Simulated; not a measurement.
Trial structure of PbS, not yet relaxed:

```
CELL_PARAMETERS angstrom
4.44520 0.00000 0.00000
-2.22260 3.84965 0.00000
0.00000 0.00000 5.13707
ATOMIC_POSITIONS crystal
Pb 0.33333 0.66667 0.25000
Pb 0.66667 0.33333 0.75000
S 0.66667 0.33333 0.25000
S 0.33333 0.66667 0.75000
```

These are results of DFT PBE, scalar-relativistic, plane waves, PAW, not measurements. Settings: cutoff 420 eV, Γ-centred mesh 6×6×4 on the computed 4-atom cell, Gaussian smearing of 0.10 eV; no spin polarisation.

Energies over the elements count from the elements' standard structures at the same level, with no fitted energy shifts.

Task: Estimate its pressure, forces and energy as it stands.

Result: The pressure is 39.1 GPa (the mean over three directions, positive in compression), the largest force is 0.00 eV/Å (symmetry fixes the atoms), and the energy is +0.52 eV/atom against the elements. The shortest distance is 2.57 Å.

Task: Is it a good guess?

Result: A rough one: relaxing gains about 0.99 eV/atom in 11 ionic steps and ends at −0.475 eV/atom on the finer mesh. The symmetry stays P6_3/mmc (No. 194). The volume per atom grows by 50.1 %, from 22.0 to 33.0 Å³. The shortest distance goes from 2.57 Å (Pb–S) to 2.90 Å (Pb–S). Conventional cell: a = 5.031 Å, c = 6.021 Å. Around Pb lie 5 S at 2.90–3.01 Å; around S lie 5 Pb at 2.90–3.01 Å.

The last run used a 6×6×6 mesh for its 4-atom cell and Gaussian smearing of 0.02 eV. Spin–orbit coupling, which can matter for Pb, is left out. The reference form of S is held partly by dispersion forces, which this level lacks. The relaxation can't lower the symmetry of the start, and the grade says only how near the guess is to its own end. Symmetry constrained the relaxation, so the result can be a saddle point. Another cell of PbS relaxed alike, in P6_3/mmc, lies 14 meV/atom lower, so this cell isn't the stable form at this level.

Wall time of the runs with 4 atoms in the input, where recorded: PBE single point, 2.9 s; PBE cell relaxation (3 runs), 17 to 35 s each. They ran on one thread of Arm Neoverse V2. Launch command: `dft run input.yaml --threads 1 --pin off --max-ram 2560MiB --backend cpu --events-out ev --progress --plain --runs-dir out`. The times give a sense of scale, and aren't a controlled comparison. The hosts were shared with other jobs. The program was a development build.
